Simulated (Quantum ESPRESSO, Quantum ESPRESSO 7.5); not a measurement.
## blue phosphorene, layer by layer

Aim: screening, gap and ionisation potential of blue phosphorene against the number of layers.

Main program and level: Quantum ESPRESSO 7.5; plane-wave DFT, PBE, GBRV ultrasoft pseudopotentials (geometry by pw.x at PBE-D3(BJ), GBRV ultrasoft).

## 1. The structure

The cell holds 2 atoms: 2 P. Cell: a = 3.280 Å, b = 3.280 Å, c = 18.240 Å, α = 90.0°, β = 90.0°, γ = 120.0°. It derives from P. Vacuum lies along c.

Structure file:

```cif
data_structure
_symmetry_space_group_name_H-M 'P 1'
_symmetry_Int_Tables_number 1
_cell_length_a 3.2800
_cell_length_b 3.2800
_cell_length_c 18.2400
_cell_angle_alpha 90.000
_cell_angle_beta 90.000
_cell_angle_gamma 120.000
_cell_volume 169.94
loop_
_atom_site_label
_atom_site_type_symbol
_atom_site_fract_x
_atom_site_fract_y
_atom_site_fract_z
_atom_site_occupancy
P1 P 0.66667 0.33333 0.46601 1
P2 P 0.33333 0.66667 0.53399 1
```

## 2. Variable-cell relaxation, 1 layer

Cell and atoms are relaxed with a D3(BJ) correction; only the in-plane cell moves (cell_dofree = 2Dxy), and the cutoff is raised for the stress.

n1.relax.in reads:

```
&control
  prefix = 'n1.relax'
  outdir = './out'
  pseudo_dir = './pseudo'
  nstep = 50
  forc_conv_thr = 0.0004
  calculation = 'vc-relax'
  etot_conv_thr = 1e-06
/
&system
  ibrav = 0
  nat = 2
  ntyp = 1
  ecutwfc = 50
  ecutrho = 250
  vdw_corr = 'grimme-d3'
  dftd3_version = 4
  occupations = 'smearing'
  smearing = 'fd'
  degauss = 0.004
/
&electrons
  conv_thr = 1e-09
  mixing_beta = 0.4
  electron_maxstep = 120
  mixing_mode = 'plain'
/
&ions
/
&cell
  cell_dofree = '2Dxy'
  press_conv_thr = 0.3
/
ATOMIC_SPECIES
  P   30.9738  p_pbe_v1.5.uspp.F.UPF
CELL_PARAMETERS angstrom
  3.28000000000000 0.00000000000000 0.00000000000000
  -1.64000000000000 2.84056332441296 0.00000000000000
  0.00000000000000 0.00000000000000 18.24000000000000
ATOMIC_POSITIONS crystal
  P   0.666666666667 0.333333333333 0.466008771930
  P   0.333333333333 0.666666666667 0.533991228070
K_POINTS automatic
  12 12 1 0 0 0
```

Started as:

```console
$ OMP_NUM_THREADS=1 mpirun -n 4 pw.x -nk 4 -in n1.relax.in > n1.relax.out
```

Output:

```text
Program PWSCF v.7.5 starts
[citation notice left out]

     Parallel version (MPI & OpenMP), running on       4 processor cores
     Number of MPI processes:                 4
     Threads/MPI process:                     1

     MPI processes distributed on     1 nodes
[...]
Current dimensions of program PWSCF are:
     Max number of different atomic species (ntypx) = 10
     Max number of k-points (npk) =  40000
     Max angular momentum in pseudopotentials (lmaxx) =  4
     Message from routine setup:
     using ibrav=0 with symmetry is DISCOURAGED, use correct ibrav instead

     K-points division:     npool     =       4
     Subspace diagonalization in iterative solution of the eigenvalue problem:
     a serial algorithm will be used

     G-vector sticks info
     --------------------
     sticks:   dense  smooth     PW     G-vecs:    dense   smooth      PW
     Sum         661     517    163                76637    54623    9019

     Using Slab Decomposition

     bravais-lattice index     =            0
     lattice parameter (alat)  =       6.1983  a.u.
     unit-cell volume          =    1146.8319 (a.u.)^3
     number of atoms/cell      =            2
     number of atomic types    =            1
     number of electrons       =        10.00
     number of Kohn-Sham states=            9
     kinetic-energy cutoff     =      50.0000  Ry
     charge density cutoff     =     250.0000  Ry
     scf convergence threshold =      1.0E-09
     mixing beta               =       0.4000
     number of iterations used =            8  plain     mixing
     energy convergence thresh.=      1.0E-06
     force convergence thresh. =      4.0E-04
     press convergence thresh. =      3.0E-01
     Exchange-correlation=  SLA  PW   PBX  PBC
                           (   1   4   3   4   0   0   0)
     nstep                     =           50

     celldm(1)=   6.198302  celldm(2)=   0.000000  celldm(3)=   0.000000
     celldm(4)=   0.000000  celldm(5)=   0.000000  celldm(6)=   0.000000

     crystal axes: (cart. coord. in units of alat)
               a(1) = (   1.000000   0.000000   0.000000 )
               a(2) = (  -0.500000   0.866025   0.000000 )
               a(3) = (   0.000000   0.000000   5.560976 )

     reciprocal axes: (cart. coord. in units 2 pi/alat)
               b(1) = (  1.000000  0.577350 -0.000000 )
               b(2) = (  0.000000  1.154701  0.000000 )
               b(3) = (  0.000000 -0.000000  0.179825 )

     PseudoPot. # 1 for P  read from file:
     ./pseudo/p_pbe_v1.5.uspp.F.UPF
     Pseudo is Ultrasoft + core correction, Zval =  5.0
     Generated by new atomic code, or converted to UPF format
     Using radial grid of  903 points,  6 beta functions with:
                l(1) =   0
                l(2) =   0
                l(3) =   1
                l(4) =   1
                l(5) =   2
                l(6) =   2
     Q(r) pseudized with  8 coefficients,  rinner =    1.300   1.300   1.300
                                                       1.300   1.300

     atomic species   valence    mass     pseudopotential
     P                 5.00    30.97380     P ( 1.00)

     12 Sym. Ops., with inversion, found

   Cartesian axes

     site n.     atom                  positions (alat units)
         1        P      tau(   1) = (   0.5000000   0.2886751   2.5914634  )
         2        P      tau(   2) = (  -0.0000000   0.5773503   2.9695122  )

     --------------------------------------------
     DFT-D3 Dispersion Correction (3-body terms):
     --------------------------------------------
       Reference C6 values for interpolation:

         atom   Coordination number   C6
         P          0.000           383.38
         P          0.995           361.25
         P          2.010           351.11
         P          2.986           303.38

       Values used:

         atom   Coordination number  R0_AB[au]  C6      C8
         P          3.963            3.309    303.38  16807.04
         P          3.963            3.309    303.38  16807.04

         Molecular C6 ( Ry / a.u.^6 ) =      1213.51

     number of k points=    19  Fermi-Dirac smearing, width (Ry)=  0.0040
                       cart. coord. in units 2pi/alat
        k(    1) = (   0.0000000   0.0000000   0.0000000), wk =   0.0138889
        k(    2) = (   0.0000000   0.0962250   0.0000000), wk =   0.0833333
        k(    3) = (   0.0000000   0.1924501   0.0000000), wk =   0.0833333
        k(    4) = (   0.0000000   0.2886751   0.0000000), wk =   0.0833333
        k(    5) = (   0.0000000   0.3849002   0.0000000), wk =   0.0833333
        k(    6) = (   0.0000000   0.4811252   0.0000000), wk =   0.0833333
        k(    7) = (   0.0000000  -0.5773503   0.0000000), wk =   0.0416667
        k(    8) = (   0.0833333   0.1443376   0.0000000), wk =   0.0833333
        k(    9) = (   0.0833333   0.2405626   0.0000000), wk =   0.1666667
        k(   10) = (   0.0833333   0.3367877   0.0000000), wk =   0.1666667
[...]
k(   19) = (   0.3333333   0.5773503   0.0000000), wk =   0.0277778

     Dense  grid:    76637 G-vectors     FFT dimensions: (  32,  32, 180)

     Smooth grid:    54623 G-vectors     FFT dimensions: (  27,  27, 160)

     Estimated max dynamical RAM per process >     115.50 MB

     Estimated total dynamical RAM >     405.85 MB

     Initial potential from superposition of free atoms

     starting charge       9.9997, renormalised to      10.0000

     negative rho (up, down):  5.167E-05 0.000E+00
     Starting wfcs are    8 randomized atomic wfcs +    1 random wfcs

     total cpu time spent up to now is        0.8 secs

     per-process dynamical memory:    53.5 Mb

     Self-consistent Calculation

     iteration #  1     ecut=    50.00 Ry     beta= 0.40
     Davidson diagonalization with overlap
     ethr =  1.00E-02,  avg # of iterations =  4.8

     Threshold (ethr) on eigenvalues was too large:
     Diagonalizing with lowered threshold

     Davidson diagonalization with overlap
     ethr =  3.07E-04,  avg # of iterations =  3.0

     negative rho (up, down):  7.438E-06 0.000E+00

     total cpu time spent up to now is        2.2 secs

     total energy              =     -31.06402882 Ry
     estimated scf accuracy    <       0.03080969 Ry

     iteration #  2     ecut=    50.00 Ry     beta= 0.40
[...]
negative rho (up, down):  4.058E-05 0.000E+00

[...]
total energy              =     -31.06275287 Ry
     estimated scf accuracy    <       0.00890064 Ry

[...]
negative rho (up, down):  8.065E-05 0.000E+00

     total cpu time spent up to now is       16.1 secs

     total energy              =     -31.06349669 Ry
     estimated scf accuracy    <       0.00000030 Ry

[...]
iteration #  6     ecut=    50.00 Ry     beta= 0.40
[...]
negative rho (up, down):  8.040E-05 0.000E+00

[...]
End of self-consistent calculation

[...]
the Fermi energy is    -2.4017 ev

!    total energy              =     -31.06349672 Ry
     estimated scf accuracy    <          1.7E-12 Ry
     smearing contrib. (-TS)   =      -0.00000000 Ry
     internal energy E=F+TS    =     -31.06349672 Ry

     The total energy is F=E-TS. E is the sum of the following terms:
     one-electron contribution =    -146.79483592 Ry
     hartree contribution      =      74.81954097 Ry
     xc contribution           =     -11.76968308 Ry
     ewald contribution        =      52.71257407 Ry
     DFT-D3 Dispersion         =      -0.03109276 Ry

     convergence has been achieved in   6 iterations

     negative rho (up, down):  8.040E-05 0.000E+00

     Forces acting on atoms (cartesian axes, Ry/au):

     atom    1 type  1   force =     0.00000000    0.00000000   -0.00048208
     atom    2 type  1   force =    -0.00000000   -0.00000000    0.00048208

     Total force =     0.000682     Total SCF correction =     0.000002

     Computing stress (Cartesian axis) and pressure

     negative rho (up, down):  8.040E-05 0.000E+00
          total   stress  (Ry/bohr**3)                   (kbar)     P=       -2.10
  -0.00002182  -0.00000000  -0.00000000           -3.21       -0.00       -0.00
   0.00000000  -0.00002182  -0.00000000            0.00       -3.21       -0.00
  -0.00000000  -0.00000000   0.00000085           -0.00       -0.00        0.13

     Energy error            =      3.9E-05 Ry
     Gradient error          =      4.8E-04 Ry/Bohr
     Cell gradient error     =      3.2E+00 kbar

     number of scf cycles    =   3
     number of bfgs steps    =   2

     enthalpy           old  =     -31.0634576884 Ry
     enthalpy           new  =     -31.0634967240 Ry

     CASE: enthalpy          _new < enthalpy          _old

     new trust radius        =       0.0074998418 bohr
     new conv_thr            =            1.2E-11 Ry

     new unit-cell volume =   1141.06683 a.u.^3 (   169.08866 Ang^3 )
     density =      0.60836 g/cm^3

CELL_PARAMETERS (angstrom)
   3.271745450   0.000000000   0.000000000
  -1.635872725   2.833414675   0.000000000
   0.000000000   0.000000000  18.240000000

ATOMIC_POSITIONS (crystal)
P                0.6666666667        0.3333333333        0.4660124989
P                0.3333333333        0.6666666667        0.5339875011

[...]
NEW-OLD atomic charge density approx. for the potential
     New effective cutoffs (rho, wfc):  251.00   50.25

     negative rho (up, down):  8.139E-05 0.000E+00

     total cpu time spent up to now is       20.9 secs

     per-process dynamical memory:    57.9 Mb

[...]
!    total energy              =     -31.06354800 Ry
[...]
Total force =     0.000961     Total SCF correction =     0.000003
[...]
number of bfgs steps    =   3
[...]
new trust radius        =       0.0112497627 bohr
[...]
!    total energy              =     -31.06360852 Ry
[...]
Total force =     0.000996     Total SCF correction =     0.000004
[...]
number of bfgs steps    =   4
[...]
new trust radius        =       0.0168746440 bohr
[...]
!    total energy              =     -31.06366137 Ry
[...]
Total force =     0.000684     Total SCF correction =     0.000004
[...]
number of bfgs steps    =   5
[...]
new trust radius        =       0.0106441455 bohr
[...]
!    total energy              =     -31.06367078 Ry
[...]
Total force =     0.000213     Total SCF correction =     0.000005
[...]
number of bfgs steps    =   6
[...]
new trust radius        =       0.0001223881 bohr
[...]
!    total energy              =     -31.06367081 Ry
[...]
Total force =     0.000091     Total SCF correction =     0.000001
[...]
Self-consistent Calculation

     iteration #  1     ecut=    50.00 Ry     beta= 0.40
     Davidson diagonalization with overlap
     c_bands:  2 eigenvalues not converged
     c_bands:  1 eigenvalues not converged
     ethr =  1.00E-06,  avg # of iterations = 18.4

     negative rho (up, down):  7.092E-06 0.000E+00

     total cpu time spent up to now is       57.0 secs

     total energy              =     -31.06438010 Ry
     estimated scf accuracy    <       0.03229553 Ry

[...]
iteration # 10     ecut=    50.00 Ry     beta= 0.40
[...]
negative rho (up, down):  7.707E-05 0.000E+00

[...]
End of self-consistent calculation

          k = 0.0000 0.0000 0.0000 (  6617 PWs)   bands (ev):

   -17.5846  -9.8199  -3.8206  -3.3812  -3.3812   0.6537   0.6537   0.6600
     2.0002

          k =-0.0000 0.0970 0.0000 (  6666 PWs)   bands (ev):

   -17.4705  -9.7398  -4.2813  -3.7515  -3.6382   0.3458   0.9800   1.5020
     2.1530

          k =-0.0000 0.1940 0.0000 (  6706 PWs)   bands (ev):

   -17.1302  -9.5416  -5.9118  -4.1902  -3.5738  -0.3438   1.6300   2.3710
     2.5871

          k =-0.0000 0.2911 0.0000 (  6726 PWs)   bands (ev):

   -16.5721  -9.5050  -7.2735  -4.7571  -3.4192  -1.0385   1.7113   2.0707
     3.1225

          k =-0.0000 0.3881 0.0000 (  6746 PWs)   bands (ev):

   -15.8181 -10.3600  -7.4636  -5.2086  -3.6188  -1.3831   0.7637   2.1570
     3.9187

          k =-0.0000 0.4851 0.0000 (  6738 PWs)   bands (ev):

   -14.9449 -11.6287  -6.9103  -5.4930  -4.2735  -1.3451   0.2634   2.1014
     3.3780

[...]
the Fermi energy is    -2.3608 ev

!    total energy              =     -31.06366976 Ry
     estimated scf accuracy    <          2.1E-12 Ry
     smearing contrib. (-TS)   =      -0.00000000 Ry
     internal energy E=F+TS    =     -31.06366976 Ry

     The total energy is F=E-TS. E is the sum of the following terms:
     one-electron contribution =    -148.64840444 Ry
     hartree contribution      =      75.76345545 Ry
     xc contribution           =     -11.78334000 Ry
     ewald contribution        =      53.63614005 Ry
     DFT-D3 Dispersion         =      -0.03152082 Ry

     convergence has been achieved in  10 iterations

     negative rho (up, down):  7.707E-05 0.000E+00

     Forces acting on atoms (cartesian axes, Ry/au):

     atom    1 type  1   force =     0.00000000    0.00000000   -0.00006403
     atom    2 type  1   force =     0.00000000    0.00000000    0.00006403

     Total force =     0.000091     Total SCF correction =     0.000001

     Computing stress (Cartesian axis) and pressure

     negative rho (up, down):  7.707E-05 0.000E+00
          total   stress  (Ry/bohr**3)                   (kbar)     P=        0.01
   0.00000007   0.00000000   0.00000000            0.01        0.00        0.00
   0.00000000   0.00000007   0.00000000            0.00        0.01        0.00
   0.00000000   0.00000000  -0.00000000            0.00        0.00       -0.00

[...]
=------------------------------------------------------------------------------=
   JOB DONE.
=------------------------------------------------------------------------------=
```

The job ended after 65 s (4 MPI ranks of Arm Neoverse V1, shared host; peak memory 0.57 GiB; 4.4 min of CPU time).

Relaxation path:

| step | energy less that of the first step (eV) | largest force (eV/Å) | volume (Å³) |
| --- | --- | --- | --- |
| 1 | 0.0000 | 0.0140 | 169.94 |
| 2 | -0.0005 | 0.0032 | 169.71 |
| 3 | -0.0011 | 0.0124 | 169.46 |
| 4 | -0.0018 | 0.0175 | 169.09 |
| 5 | -0.0026 | 0.0181 | 168.53 |
| 6 | -0.0033 | 0.0124 | 167.68 |
| 7 | -0.0034 | 0.0039 | 167.15 |
| 8 | -0.0034 | 0.0017 | 167.16 |
| 9 | -0.0034 | 0.0016 | 167.16 |

| cell as run | before | after | change |
| --- | --- | --- | --- |
| a (Å) | 3.280 | 3.253 | -0.8 % |
| b (Å) | 3.280 | 3.253 | -0.8 % |

Final coordinates:

```
P
1.0
     3.25303    0.00000    0.00000
    -1.62651    2.81721    0.00000
     0.00000    0.00000   18.24000
P
2
Direct
  0.66667 0.33333 0.46587
  0.33333 0.66667 0.53413
```

 The last row is no step: it is a fresh SCF in the final cell with a new plane-wave basis, +0 meV from the row before.

Read from the output:

| Item | Value |
| --- | --- |
| free energy | -422.6428 eV |
| Fermi energy | -2.361 eV |

(Continued in part 2 of 7.)

[Logs are printed without paths, hosts, clocks, repeated set-up lines and the standing remarks that a program may print on its own settings, such as how far it seeks lower states.]

[Hosts, paths, dates, database ids (printed as entryN), source tags and the programs' standing remarks are cut or masked in the printed files.]

[Maps of the electrostatic potential energy from the unnamed code leave out the sawtooth potential of an applied field or a dipole correction, so their vacuum need not be flat; planar profiles and work functions include it.]
